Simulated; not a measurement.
Input and command of a plane-wave DFT calculation:

```yaml
crystal:
  lattice:
    - [4.0253857922, 0.0, 0.0]
    - [0.0, 4.0253857922, 0.0]
    - [0.0, 0.0, 6.7130569806]
  atoms:
    - { symbol: Ta, position: [0.5, 0.0, 0.659] }
    - { symbol: Ta, position: [0.0, 0.5, 0.341] }
    - { symbol: In, position: [0.0, 0.0, 0.0] }
    - { symbol: In, position: [0.5, 0.5, 0.0] }
    - { symbol: C, position: [0.5, 0.0, 0.219] }
    - { symbol: C, position: [0.0, 0.5, 0.781] }
basis:
  ecutwfc: 420
kpoints:
  mp_grid: { grid: [4, 4, 4] }
hamiltonian:
  xc: pbe
scf:
  occupations: { method: gaussian, width: 0.1 }
  lower_state_search: "off"
output:
  forces: true
  stress: true
  eigenvalues: true
relax:
  adjacent_minimum: "off"
  f_tol: 0.04
  max_steps: 70
  cell: { stress_tol: 0.4 }
```

```bash
dft run input.yaml --threads 1 --pin off --max-ram 2560MiB --backend cpu --events-out ev --progress --plain --runs-dir out
```

Processor: Arm Neoverse V2, 1 thread, on a host shared with other jobs.

How long does it run, and how much memory does it take?

About 63 s on 1 thread of Arm Neoverse V2, on a shared host, peak memory 0.4 GiB. It solves 36 bands at 18 k points (the mesh reduced by symmetry) with about 1943 plane waves (on the last cell), in 105 SCF iterations over 16 ionic steps.
